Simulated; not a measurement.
An ordered 4-atom cell of ZnCdSe2 on the wurtzite lattice (P3m1), relaxed with r2SCAN in a PAW code. It is trigonal, P3m1 (No. 156); a = 4.154 Å, c = 6.882 Å in the conventional setting, 25.72 Å³ an atom. Zn is surrounded by 4 Se at 2.45–2.51 Å; Cd is surrounded by 4 Se at 2.61–2.65 Å; Se is surrounded by 1 Zn at 2.45 Å and 3 Cd at 2.61 Å; Se is surrounded by 3 Zn at 2.51 Å and 1 Cd at 2.65 Å.

The axes x, y and z are those of this cell:
```yaml
crystal:
  lattice:
    - [4.15434, 0.00000, 0.00000]
    - [-2.07717, 3.59777, 0.00000]
    - [0.00000, 0.00000, 6.88218]
  atoms:
    - { symbol: Zn, position: [0.33333, 0.66667, 0.99887] }
    - { symbol: Cd, position: [0.66667, 0.33333, 0.50586] }
    - { symbol: Se, position: [0.33333, 0.66667, 0.35492] }
    - { symbol: Se, position: [0.66667, 0.33333, 0.89034] }
```

Unstrained: The PBE gap is direct at Γ: 0.716 eV. r2SCAN gives a direct gap of 1.237 eV at Γ. The HSE06 gap is direct at Γ: 1.724 eV. Meshes: PBE 12×12×4, r2SCAN 12×12×4, HSE06 6×6×4. Strains are changes of length per length, and xy shears are angles. After each strain the atoms were relaxed again with r2SCAN within the symmetry that the strain leaves, so tilts or polar shifts that break it weren't tested; points keep the names that they have in the unstrained zone. Values at 0 K without nuclear motion; spin polarisation is off, and the phase may be a hypothetical one.

Question: Estimate what xy shear, engineering strain (angle) +0.37 % does to the gap.

Answer: PBE: the gap goes from 0.716 to 0.708 eV (-0.008 eV); with r2SCAN the top three valence levels at Γ, grouped 2+1 from the top over 251 meV, become 1+1+1 over 259 meV. r2SCAN: the gap goes from 1.237 to 1.229 eV (-0.008 eV). The r2SCAN energy rises by 0.0 meV an atom.

The runs are scalar-relativistic, without spin-orbit coupling.

The meshes of the hybrids are coarse, so their gaps aren't converged to the digits shown.

The splittings at Γ are without spin-orbit coupling, which regroups them where it is of like size or larger.

Wall time of the runs with 4 atoms in the input: PBE single point, 25 s on 4 threads; PBE relaxation, 41 s on 2 threads; PBE band structure, 42 s on 2 threads; r2SCAN single point (2 runs), 64 to 73 s each on 2 to 4 threads; r2SCAN relaxation, 90 s on 2 threads; HSE06 single point, 7.5 min on 2 threads. They ran on Arm Neoverse N1 (where recorded). Launch command of the longest: `dft run input.yaml --threads 2 --pin off --max-ram 2211MiB --backend cpu --events-out ev --progress --plain --runs-dir out`. Each time covers all that its run computed. Some hosts were shared, so the times are rough. The program was a development build.
